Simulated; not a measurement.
This trial cell of Si₂Ge was written down by chemical analogy (Imma, No. 74). Its size is a guess.

```cif
data_structure
_symmetry_space_group_name_H-M 'P 1'
_symmetry_Int_Tables_number 1
_cell_length_a 6.7374
_cell_length_b 6.7374
_cell_length_c 6.7374
_cell_angle_alpha 146.441
_cell_angle_beta 59.992
_cell_angle_gamma 131.820
_cell_volume 124.84
loop_
_atom_site_label
_atom_site_type_symbol
_atom_site_fract_x
_atom_site_fract_y
_atom_site_fract_z
_atom_site_occupancy
Si1 Si 0.20833 0.12500 0.08333 1
Si2 Si 0.79167 0.87500 0.91667 1
Si3 Si 0.54167 0.12500 0.41667 1
Si4 Si 0.45833 0.87500 0.58333 1
Ge1 Ge 0.12500 0.87500 0.25000 1
Ge2 Ge 0.87500 0.12500 0.75000 1
```

All numbers below come from DFT PBE, scalar-relativistic, plane waves, PAW. Cutoff 420 eV, Gaussian smearing, Γ-centred meshes. Cell and atoms relax first on a coarse mesh, the cell is then made exact in the group found at 0.06 to 0.08 Å, and last on a converged mesh; the steps can't lower the symmetry of their start. No spin polarisation.

A guess keeps its type if space group and coordination stay and the shape of the cell changes little (axis ratios within about 15 %, angles within 6°); the volume may change.

Question: Does it keep its structure type, or change into something else?

Answer: It keeps its type. The symmetry stays Imma (No. 74). The volume per atom grows by 3.1 %, from 20.8 to 21.4 Å³. The shortest distance goes from 2.38 Å (Si–Ge, Ge–Ge and Si–Si) to 2.37 Å (Si–Si). Counting neighbours within 15 % of an atom's shortest distance, the start has Ge 4, Si 4 and the end Ge 4, Si 4.

Formation energies are uncorrected and refer to the elements' standard structures at the same level.

Question: At what energy does it end?

Answer: +0.012 eV/atom. The formation energy is too near zero to say whether this cell lies below the elements.

The last run used a 12×12×12 mesh for its 6-atom cell and Gaussian smearing of 0.02 eV. A structure relaxed within its symmetry needn't be a true minimum.

Of two of the runs behind this (PBE cell relaxation; inputs of 6 atoms), the shorter took 11 s of wall time and the longer 1.9 min, on one thread of Intel Xeon 6975P-C (Granite Rapids). Launch command: `dft run input.yaml --threads 1 --pin off --max-ram 2560MiB --backend cpu --events-out ev --progress --plain --runs-dir out`. The hosts were shared, and the program was a development build.
